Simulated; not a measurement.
Energy, volume and coordination in In₂GeO₃

Method: DFT PBE, scalar-relativistic, plane waves, PAW. Settings: cutoff 420 eV, Γ-centred meshes spaced at most about 0.3 Å⁻¹, and about 0.25 Å⁻¹ or finer for metals (2π included), Gaussian smearing. No spin polarisation.

These are static total energies at zero pressure. Rows are sorted by volume; energies count from the lowest form computed. Coordination counts O atoms around Ge and In (those within 1.25 times the shortest such distance or 1.15 times the sum of covalent radii; a plus sign parts nearer from farther groups; the shortest distance is added where it is long for a bond). The table shows 5 of 6 forms computed.

```
row    form    source  atoms             coordination  V (Å³/atom)  gap on mesh (eV)  ΔE (meV/atom)
  1   P-4m2  invented      6    In 5, Ge 4 from 2.3 Å         13.9                 0              ?
  2   P-3m1  invented      6    In 6, Ge 6 from 2.5 Å         14.5                 0            178
  3  P6/mmm  invented      6   In 6, Ge 12 from 3.3 Å         15.0                 0            236
  4   P-3m1  invented      6  In 3+3, Ge 6 from 3.4 Å         16.5                 0              0
  5  P4/mmm  invented      6  In 4+4 from 2.8 Å, Ge 2         18.9                 0            783
```

The cell of row 1:

Space group P-4m2 (No. 115). a = 3.215 Å, b = 3.215 Å, c = 8.041 Å, α = 90.00°, β = 90.00°, γ = 90.00°
```tsv
atom	site	symmetry	x	y	z
In	2g	2mm.	0.0000	0.5000	0.6746
Ge	1a	-4m2	0.0000	0.0000	0.0000
O	2g	2mm.	0.0000	0.5000	0.3911
O	1b	-4m2	0.5000	0.5000	0.0000
```

Task: Estimate the missing energy, and say where the row ranks.

Result: 132 meV/atom, which puts it above row 4 and below row 2. Counting O atoms around Ge and In, row 1 has In 5, Ge 4 from 2.3 Å and the lowest form (row 4) has In 3+3, Ge 6 from 3.4 Å.

An observed structure of this formula, if there is one, may be missing.

Weakly bound directions are ill-defined at this level, which has no dispersion term (P-3m1 at 16.5 Å³/atom), and this can change margins and order among such cells. Cells relaxed within their symmetry can be saddle points. Some types were kept out of the candidates beforehand, so the set may lack a known form.
